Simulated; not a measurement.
Theory: DFT PBE, scalar-relativistic, plane waves, PAW. All cells share a 420 eV cutoff and Γ-centred k meshes spaced at most about 0.3 Å⁻¹ (about 0.25 or finer for metals, 2π included). No spin polarisation.

These are static total energies at zero pressure.

Compare these two cells of Li₄Si, each relaxed at this level.

A.

```xyz
5
Lattice="2.2275 1.2860 4.3853 -2.2275 1.2860 4.3853 0.0000 -2.5721 4.3853" Properties=species:S:1:pos:R:3 pbc="T T T"
Li    0.0000    0.0000   11.6659
Li    0.0000    0.0000    1.4899
Li    0.0000    0.0000    9.2260
Li    0.0000    0.0000    3.9298
Si    0.0000    0.0000    6.5779
```

B.

```xyz
5
Lattice="-2.9811 2.9811 2.1458 2.9811 -2.9811 2.1458 2.9811 2.9811 -2.1458" Properties=species:S:1:pos:R:3 pbc="T T T"
Li    1.3166    3.6648    0.0000
Li    0.6837    1.6645    2.1458
Li    1.6645   -0.6837    2.1458
Li    2.2973    1.3166    0.0000
Si    0.0000    0.0000    0.0000
```

Question: Which form is favoured at zero pressure, and by what margin per atom?

Answer: They are level within the accuracy (under 1 meV/atom apart). A has space group R-3m (No. 166), 15.1 Å³/atom and no gap on its mesh; B has space group I4/m (No. 87), 15.3 Å³/atom and no gap. Counting Li atoms around Si (those within 1.25 times the shortest such distance or 1.15 times the sum of covalent radii; a plus sign parts nearer from farther groups), A has Si 8+6 and B has Si 12. Both come from invented guesses.

The k mesh leaves some 4 meV/atom of noise in the energy of each metallic cell. Cells relaxed within their symmetry can be saddle points.
